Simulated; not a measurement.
# BiRh: what the functional changes

How much do pressure and electronic structure of BiRh hang on the functional? The cell is held and solved under LDA, PBEsol, r²SCAN.

Computed with an electronic-structure code (DFT, scalar-relativistic, functionals as named in each step, unless a step's input says otherwise).

1 further run of the same task is left out (set aside as unsound or not needed).

**1. Starting point**

Symmetry: F-43m, No. 216, cubic system. Conventional cell: a = 6.106 Å, b = 6.106 Å, c = 6.106 Å, α = 90.00°, β = 90.00°, γ = 90.00°. Rh (site symmetry -43m) has 4 Bi at 2.64 Å as nearest neighbours. Bi (site symmetry -43m) has 4 Rh at 2.64 Å as nearest neighbours.

Structure file:

```xyz
2
Lattice="0.0000 3.0531 3.0531 3.0531 0.0000 3.0531 3.0531 3.0531 0.0000" Properties=species:S:1:pos:R:3 pbc="T T T"
Rh    0.0000    0.0000    0.0000
Bi    1.5266    1.5266    1.5266
```

Atoms are numbered in the order of the input: Rh1, Bi2.

**2. LDA, LAPW**

Input file input.yaml:

```yaml
crystal:
  lattice:
    - [0.0, 3.0531315903, 3.0531315903]
    - [3.0531315903, 0.0, 3.0531315903]
    - [3.0531315903, 3.0531315903, 0.0]
  atoms:
    - { symbol: Rh, position: [0.0, 0.0, 0.0] }
    - { symbol: Bi, position: [0.25, 0.25, 0.25] }
kpoints:
  mp_grid: { grid: [9, 9, 9] }
  band_path:
    path:
      - [0.0, 0.0, 0.0]
      - [-0.5, -0.5, 0.0]
      - [-0.375, -0.375, 0.25]
      - [-0.375, 0.0, 0.375]
      - [0.0, 0.0, 0.0]
      - [0.0, 0.0, 0.5]
      - [-0.5, -0.25, 0.25]
      - [-0.5, -0.5, 0.0]
    npoints: 5
scf:
  occupations: { method: fermi_dirac, width: 0.05 }
hamiltonian:
  xc: lda
  pseudopotentials: { kind: all_electron, lapw: { basis_error: 0.001 } }
output:
  forces: true
  stress: true
  eigenvalues: true
```

Launch:

```sh
$ dft run input.yaml --threads 1 --pin off --max-ram 2048MiB --backend cpu --events-out ev --progress --plain --runs-dir out
```

Standard output, shortened:

```text
LAPW: plane waves up to 8.821 Å⁻¹, error target 1.0e-3 eV per atom; small_component_spin mean_spin; Rh in spheres of 1.302 Å, 27 of its electrons in bands, Dirac shells []; Bi in spheres of 1.342 Å, 47 of its electrons in bands, Dirac shells []
[...]
Pseudopotentials: kind: all_electron
Pseudopotential: Rh, LAPW, valence charge 27, Koelling and Harmon's equation, gaussian nucleus
Pseudopotential: Bi, LAPW, valence charge 47, Koelling and Harmon's equation, gaussian nucleus
Functional definition: SPW92
[...]
Crystal: 2 atoms, lattice volume = 56.920 Å³
Basis set: ecut = 296.4698654813552 eV, 645 PW (Γ), exchange–correlation at level 2
Bands: 45, of which v1, the nominal top of the filled ones, is band 37 counted from 1 (36 counted from 0)
Symmetry: 24 space group operations
Space group: F-43m (ITA 216), of the structure as read, at distance tolerance 3.8e-5 Å
k-points: 35 of 729 (time reversal used)
[...]
SCF iter   1: F=—  HF=-715457.917039 eV  |F-HF|=—  |Δ(HF+E_count)|=         —  Δρ=2.02e-2  dr2=2.82e-1  ethr=3.81e-4  ⟨swp⟩=2.8  Hψ=9257  notcnv=0
[...]
the basis was enlarged: its passes take 193.2 KiB over the memory plan, 1 of 1 planned eigensolver slots
[...]
SCF iter   7: F=-715457.783771 eV  HF=-715457.783772 eV  |F-HF|=1.13e-8  |Δ(HF+E_count)|=   3.99e-7  Δρ=6.70e-6  dr2=2.74e-8  ethr=1.36e-9  ⟨swp⟩=2.0  Hψ=4451  notcnv=0
[...]
NSCF: frozen V_eff on 36 k-points
SCF converged after 7 iterations
Free energy (F): -715457.783771 eV
[...]
E sigma→0 (E₀):  -715457.776892 eV
Entropy (-TS):   -0.013759 eV (-6.880 meV/atom)
Fermi energy:    12.865086 eV
[...]
--- Forces (eV/Å), atoms counted from 1 ---
  atom   1  Rh     0.00000000    -0.00000000     0.00000000
  atom   2  Bi    -0.00000000     0.00000000    -0.00000000
[...]
--- Stress (GPa, compression-positive) ---
       -5.613111      -0.000000       0.000000
       -0.000000      -5.613111      -0.000000
        0.000000      -0.000000      -5.613111
  P = ⅓ Tr σ = -5.6131 GPa (-56.131 kbar)
--- Band table (eV; the first three rows and the last of 35) ---
[...]
```

It took 19 s on 1 thread of Intel Xeon 6975P-C (Granite Rapids), shared host.

Read from it: pressure -5.61 GPa; no gap.

**3. LDA, PAW**

input.yaml: that of step 2 with these lines changed.

```diff
@@ -25,3 +25,3 @@
   xc: lda
-  pseudopotentials: { kind: all_electron, lapw: { basis_error: 0.001 } }
+  pseudopotentials: { kind: paw }
 output:
@@ -30 +30,2 @@
   eigenvalues: true
+  efg: { contact_densities: true }
```

Launch:

```sh
$ dft run input.yaml --threads 1 --pin off --max-ram 2048MiB --backend cpu --events-out ev --progress --plain --runs-dir out
```

Standard output, shortened:

```text
Rh, Bi: output.efg is read without spin–orbit coupling, which moves field gradients at and beside such atoms by some per cent and up to a factor of two; PAW files take it under magnetization.noncollinear and magnetization.spin_orbit
[...]
Pseudopotentials: kind: paw
Pseudopotential: Rh, paw, valence charge 17, recommended cutoff 420 eV (normal)
Pseudopotential: Bi, paw, valence charge 15, recommended cutoff 420 eV (normal)
Functional definition: SPW92
[...]
Crystal: 2 atoms, lattice volume = 56.920 Å³
Basis set: ecut = 420 eV, 1139 PW (Γ)
Bands: 20, of which v1, the nominal top of the filled ones, is band 16 counted from 1 (15 counted from 0)
Symmetry: 24 space group operations
Space group: F-43m (ITA 216), of the structure as read, at distance tolerance 3.8e-5 Å
k-points: 35 of 729 (time reversal used)
[...]
  atom   2  Bi    -0.00000000     0.00000000     0.00000000
[...]
--- Stress (GPa, compression-positive) ---
       -5.623882       0.000000       0.000000
       -0.000000      -5.623882      -0.000000
        0.000000      -0.000000      -5.623882
  P = ⅓ Tr σ = -5.6239 GPa (-56.239 kbar)
--- PAW observables at the nuclei: V_zz in 10²¹ V/m², potentials from the cell's mean, atoms counted from 1 ---
  atom   1  Rh V_zz =    -0.000000   η = 0.0000   by run symmetry: forbidden
            electrostatic potential = -7019.318498 V   contact ρ = 786598.244054 e/Å³
  atom   2  Bi V_zz =    -0.000000   η = 0.0000   by run symmetry: forbidden
            electrostatic potential = -17830.756891 V   contact ρ = 17837229.881688 e/Å³
--- Band table (eV; the first three rows and the last of 35) ---
  k-point 0: bands = ["-67.4803", "-35.4956", "-35.4956", "-35.4956", "-12.3386", "-12.3386", "-12.3386", "-12.2994", "-12.2994", "-1.5714", "6.9697", "6.9697", "6.9697", "8.5630", "8.5630", "13.0678", "14.4152", "14.4152", "14.4152", "17.1092"]
[...]
```

It took 3.9 s on 1 thread of Intel Xeon 6975P-C (Granite Rapids), shared host.

This run gives: pressure -5.62 GPa; no gap.

**4. PBEsol, LAPW**

input.yaml: that of step 3 with these lines changed.

```diff
@@ -24,4 +24,4 @@
 hamiltonian:
-  xc: lda
-  pseudopotentials: { kind: paw }
+  xc: pbesol
+  pseudopotentials: { kind: all_electron, lapw: { basis_error: 0.001 } }
 output:
@@ -30,2 +30 @@
   eigenvalues: true
-  efg: { contact_densities: true }
```

Launch:

```sh
$ dft run input.yaml --threads 1 --pin off --max-ram 2048MiB --backend cpu --events-out ev --progress --plain --runs-dir out
```

Standard output, shortened:

```text
LAPW: plane waves up to 8.823 Å⁻¹, error target 1.0e-3 eV per atom; small_component_spin mean_spin; Rh in spheres of 1.303 Å, 27 of its electrons in bands, Dirac shells []; Bi in spheres of 1.341 Å, 47 of its electrons in bands, Dirac shells []
[...]
Pseudopotentials: kind: all_electron
Pseudopotential: Rh, LAPW, valence charge 27, Koelling and Harmon's equation, gaussian nucleus
Pseudopotential: Bi, LAPW, valence charge 47, Koelling and Harmon's equation, gaussian nucleus
Functional definition: PBEsol
[...]
Crystal: 2 atoms, lattice volume = 56.920 Å³
Basis set: ecut = 296.5908730852451 eV, 645 PW (Γ), exchange–correlation at level 2
Bands: 45, of which v1, the nominal top of the filled ones, is band 37 counted from 1 (36 counted from 0)
Symmetry: 24 space group operations
Space group: F-43m (ITA 216), of the structure as read, at distance tolerance 3.8e-5 Å
[...]
the basis was enlarged: its passes take 198.2 KiB over the memory plan, 1 of 1 planned eigensolver slots
[...]
SCF iter   7: F=-715673.783692 eV  HF=-715673.783692 eV  |F-HF|=1.14e-8  |Δ(HF+E_count)|=   3.39e-8  Δρ=7.33e-6  dr2=3.57e-8  ethr=1.44e-9  ⟨swp⟩=2.7  Hψ=4487  notcnv=0
[...]
NSCF: frozen V_eff on 36 k-points
SCF converged after 7 iterations
Free energy (F): -715673.783692 eV
[...]
E sigma→0 (E₀):  -715673.776913 eV
Entropy (-TS):   -0.013558 eV (-6.779 meV/atom)
Fermi energy:    13.050164 eV
[...]
--- Forces (eV/Å), atoms counted from 1 ---
  atom   1  Rh     0.00000000    -0.00000000    -0.00000000
  atom   2  Bi    -0.00000000     0.00000000    -0.00000000
[...]
--- Stress (GPa, compression-positive) ---
       -3.576560       0.000000       0.000000
        0.000000      -3.576560      -0.000000
        0.000000      -0.000000      -3.576560
  P = ⅓ Tr σ = -3.5766 GPa (-35.766 kbar)
--- Band table (eV; the first three rows and the last of 35) ---
[...]
```

Wall time 19 s (1 thread of Intel Xeon 6975P-C (Granite Rapids), shared host).

Read from it: pressure -3.58 GPa; no gap.

**5. PBEsol, PAW**

input.yaml: that of step 4 with these lines changed.

```diff
@@ -25,3 +25,3 @@
   xc: pbesol
-  pseudopotentials: { kind: all_electron, lapw: { basis_error: 0.001 } }
+  pseudopotentials: { kind: paw }
 output:
@@ -30 +30,2 @@
   eigenvalues: true
+  efg: { contact_densities: true }
```

Launch:

```sh
$ dft run input.yaml --threads 1 --pin off --max-ram 2048MiB --backend cpu --events-out ev --progress --plain --runs-dir out
```

Standard output, shortened:

```text
Rh, Bi: output.efg is read without spin–orbit coupling, which moves field gradients at and beside such atoms by some per cent and up to a factor of two; PAW files take it under magnetization.noncollinear and magnetization.spin_orbit
[...]
Pseudopotentials: kind: paw
Pseudopotential: Rh, paw, valence charge 17, recommended cutoff 420 eV (normal)
Pseudopotential: Bi, paw, valence charge 15, recommended cutoff 420 eV (normal)
Functional definition: PBEsol
[...]
Crystal: 2 atoms, lattice volume = 56.920 Å³
Basis set: ecut = 420 eV, 1139 PW (Γ), exchange–correlation on 60×60×60 points (8 copies of the dense FFT grid, shifted against one another)
Bands: 20, of which v1, the nominal top of the filled ones, is band 16 counted from 1 (15 counted from 0)
Symmetry: 24 space group operations
Space group: F-43m (ITA 216), of the structure as read, at distance tolerance 3.8e-5 Å
[...]
  atom   2  Bi    -0.00000000     0.00000000     0.00000000
[...]
--- Stress (GPa, compression-positive) ---
       -3.577085      -0.000000       0.000000
       -0.000000      -3.577085      -0.000000
        0.000000      -0.000000      -3.577085
  P = ⅓ Tr σ = -3.5771 GPa (-35.771 kbar)
--- PAW observables at the nuclei: V_zz in 10²¹ V/m², potentials from the cell's mean, atoms counted from 1 ---
  atom   1  Rh V_zz =    -0.000000   η = 0.0000   by run symmetry: forbidden
            electrostatic potential = -7019.139168 V   contact ρ = 788662.940607 e/Å³
  atom   2  Bi V_zz =    -0.000000   η = 0.0000   by run symmetry: forbidden
            electrostatic potential = -17830.732521 V   contact ρ = 17883604.293916 e/Å³
--- Band table (eV; the first three rows and the last of 35) ---
  k-point 0: bands = ["-67.3724", "-35.3530", "-35.3530", "-35.3530", "-12.2072", "-12.2072", "-12.2072", "-12.1697", "-12.1697", "-1.3356", "7.1541", "7.1541", "7.1541", "8.7350", "8.7350", "13.2717", "14.6245", "14.6245", "14.6245", "17.2770"]
[...]
```

Wall time 4.2 s (1 thread of Intel Xeon 6975P-C (Granite Rapids), shared host).

Result: pressure -3.58 GPa; no gap.

**6. r²SCAN, LAPW**

input.yaml: that of step 5 with these lines changed.

```diff
@@ -24,4 +24,4 @@
 hamiltonian:
-  xc: pbesol
-  pseudopotentials: { kind: paw }
+  xc: r2scan
+  pseudopotentials: { kind: all_electron, lapw: { basis_error: 0.001 } }
 output:
@@ -30,2 +30 @@
   eigenvalues: true
-  efg: { contact_densities: true }
```

Launch:

```sh
$ dft run input.yaml --threads 1 --pin off --max-ram 2048MiB --backend cpu --events-out ev --progress --plain --runs-dir out
```

Standard output, shortened:

```text
LAPW: plane waves up to 8.823 Å⁻¹, error target 1.0e-3 eV per atom; small_component_spin mean_spin; Rh in spheres of 1.303 Å, 27 of its electrons in bands, Dirac shells []; Bi in spheres of 1.341 Å, 47 of its electrons in bands, Dirac shells []
[...]
Pseudopotentials: kind: all_electron
Pseudopotential: Rh, LAPW, valence charge 27, Koelling and Harmon's equation, gaussian nucleus
Pseudopotential: Bi, LAPW, valence charge 47, Koelling and Harmon's equation, gaussian nucleus
Functional definition: r2SCAN
[...]
Crystal: 2 atoms, lattice volume = 56.920 Å³
Basis set: ecut = 296.6167264959445 eV, 645 PW (Γ), exchange–correlation at level 3
Bands: 45, of which v1, the nominal top of the filled ones, is band 37 counted from 1 (36 counted from 0)
Symmetry: 24 space group operations
Space group: F-43m (ITA 216), of the structure as read, at distance tolerance 3.8e-5 Å
[...]
the basis was enlarged: its passes take 862.4 KiB over the memory plan, 1 of 1 planned eigensolver slots
[...]
SCF iter   8: F=-715981.553232 eV  HF=-715981.553232 eV  |F-HF|=5.82e-9  |Δ(HF+E_count)|=   2.02e-7  Δρ=2.52e-6  dr2=3.60e-9  dr2_τ=1.89e-8  ethr=1.44e-10  ⟨swp⟩=3.0  Hψ=4699  notcnv=0
[...]
NSCF: frozen V_eff on 36 k-points
SCF converged after 8 iterations
Free energy (F): -715981.553232 eV
[...]
E sigma→0 (E₀):  -715981.546950 eV
Entropy (-TS):   -0.012563 eV (-6.281 meV/atom)
Fermi energy:    13.128818 eV
[...]
--- Forces (eV/Å), atoms counted from 1 ---
  atom   1  Rh     0.00000000     0.00000000     0.00000000
  atom   2  Bi    -0.00000000     0.00000000     0.00000000
[...]
--- Stress (GPa, compression-positive) ---
       -2.256823       0.000000       0.000000
        0.000000      -2.256823      -0.000000
        0.000000      -0.000000      -2.256823
  P = ⅓ Tr σ = -2.2568 GPa (-22.568 kbar)
--- Band table (eV; the first three rows and the last of 35) ---
[...]
```

Run time: 24 s. Hardware: 1 thread of Intel Xeon 6975P-C (Granite Rapids), shared host.

Result: pressure -2.26 GPa; no gap.

**7. r²SCAN, PAW**

input.yaml: that of step 6 with these lines changed.

```diff
@@ -25,3 +25,3 @@
   xc: r2scan
-  pseudopotentials: { kind: all_electron, lapw: { basis_error: 0.001 } }
+  pseudopotentials: { kind: paw }
 output:
@@ -30 +30,6 @@
   eigenvalues: true
+  efg: { contact_densities: true }
+  write_density: true
+  write_potential: true
+  elf: true
+  volumetric_format: npy
```

Launch:

```sh
$ dft run input.yaml --threads 1 --pin off --max-ram 2048MiB --backend cpu --events-out ev --progress --plain --runs-dir out
```

Standard output, shortened:

```text
Rh, Bi: output.efg is read without spin–orbit coupling, which moves field gradients at and beside such atoms by some per cent and up to a factor of two; PAW files take it under magnetization.noncollinear and magnetization.spin_orbit
[...]
Pseudopotentials: kind: paw
Pseudopotential: Rh, paw, valence charge 17, recommended cutoff 500 eV (meta_gga)
Pseudopotential: Bi, paw, valence charge 15, recommended cutoff 500 eV (meta_gga)
Functional definition: r2SCAN
[...]
Crystal: 2 atoms, lattice volume = 56.920 Å³
Basis set: ecut = 500 eV, 1459 PW (Γ), exchange–correlation on 128×128×128 points (64 copies of the dense FFT grid, shifted against one another)
Bands: 20, of which v1, the nominal top of the filled ones, is band 16 counted from 1 (15 counted from 0)
Symmetry: 24 space group operations
Space group: F-43m (ITA 216), of the structure as read, at distance tolerance 3.8e-5 Å
[...]
  atom   2  Bi    -0.00000000     0.00000000     0.00000000
[...]
--- Stress (GPa, compression-positive) ---
       -2.256897      -0.000000       0.000000
        0.000000      -2.256897      -0.000000
        0.000000      -0.000000      -2.256897
  P = ⅓ Tr σ = -2.2569 GPa (-22.569 kbar)
--- PAW observables at the nuclei: V_zz in 10²¹ V/m², potentials from the cell's mean, atoms counted from 1 ---
  atom   1  Rh V_zz =    +0.000000   η = 0.0000   by run symmetry: forbidden
            electrostatic potential = -7018.961108 V   contact ρ = 789329.782081 e/Å³
  atom   2  Bi V_zz =    -0.000000   η = 0.0000   by run symmetry: forbidden
            electrostatic potential = -17830.949479 V   contact ρ = 17898455.127195 e/Å³
--- Band table (eV; the first three rows and the last of 35) ---
  k-point 0: bands = ["-69.6530", "-36.8177", "-36.8177", "-36.8177", "-12.9968", "-12.9968", "-12.9968", "-12.9573", "-12.9573", "-1.6870", "7.0380", "7.0380", "7.0380", "8.6446", "8.6446", "13.8296", "14.8515", "14.8515", "14.8515", "17.7220"]
[...]
```

It took 8.1 s on 1 thread of Intel Xeon 6975P-C (Granite Rapids), shared host.

In short: pressure -2.26 GPa; no gap.

**8. Comparison**

```
         run  pressure (GPa)  SCF cycles, all passes   time
   LDA, LAPW           -5.61                       7   19 s
    LDA, PAW           -5.62                       6  3.9 s
PBEsol, LAPW           -3.58                       7   19 s
 PBEsol, PAW           -3.58                       6  4.2 s
r²SCAN, LAPW           -2.26                       8   24 s
 r²SCAN, PAW           -2.26                       6  8.1 s
```

**9. What came out**

| quantity | value |
| --- | --- |
| pressure, LDA (LAPW) | -5.61 GPa |
| pressure, PBEsol (LAPW) | -3.58 GPa |
| pressure, r²SCAN (LAPW) | -2.26 GPa |

In words: LAPW pressures run LDA (-5.6 GPa) < PBEsol (-3.6 GPa) < r²SCAN (-2.3 GPa); a lower pressure means a smaller equilibrium volume. Over the pairs set side by side here (LDA, PBEsol, r²SCAN), PAW stays within 0.01 GPa of LAPW. Spin-orbit coupling is left out, though the cell holds Bi; in elements this heavy it can shift bands and gaps by tenths of an eV.
